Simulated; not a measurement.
Na2Pd2O3 (I4/mmm) at 2 levels of theory

One geometry, relaxed with PBE; plane waves with PAW potentials, scalar-relativistic. Collinear spin in the rows PBE; the others have none, so their zero moments are imposed. Gaps are the least over mesh and band path; pressure is positive in compression.

```cif
data_structure
_symmetry_space_group_name_H-M 'I4/mmm'
_symmetry_Int_Tables_number 139
_cell_length_a 4.6613
_cell_length_b 4.6613
_cell_length_c 8.0732
_cell_angle_alpha 90.000
_cell_angle_beta 90.000
_cell_angle_gamma 90.000
_cell_volume 175.41
loop_
_atom_site_label
_atom_site_type_symbol
_atom_site_symmetry_multiplicity
_atom_site_Wyckoff_symbol
_atom_site_fract_x
_atom_site_fract_y
_atom_site_fract_z
_atom_site_occupancy
Na1 Na 4 e 0.50000 0.50000 0.27016 1
Pd1 Pd 4 c 0.00000 0.50000 0.00000 1
O1 O 4 d 0.50000 0.00000 0.25000 1
O2 O 2 b 0.50000 0.50000 0.00000 1
```

```json
{"level": "PBE", "cutoff (eV)": "420", "k mesh": "10×10×10", "gap (eV)": "0", "pressure (GPa)": "0.0", "largest moment (μB)": "0.28"}
```

**Question.** What comes out on the same cell with r2SCAN?

**Answer.**
```tsv
level	cutoff (eV)	k mesh	gap (eV)	pressure (GPa)	largest moment (μB)
r2SCAN	500	10×10×10	0	-4.8	0.00
```

The structure comes from a generated guess; another structure or a mixture of phases may lie lower.

Timing: 4 of the runs behind this (inputs of 7 atoms) took 53 s to 4.8 min of wall time each, on one thread of Arm Neoverse V1. Among them: PBE cell relaxation (2 runs), 53 s to 4.8 min each; r2SCAN single point, 3.1 min. The times give a sense of scale, and aren't a controlled comparison. The hosts were shared with other jobs. The program was a development build.
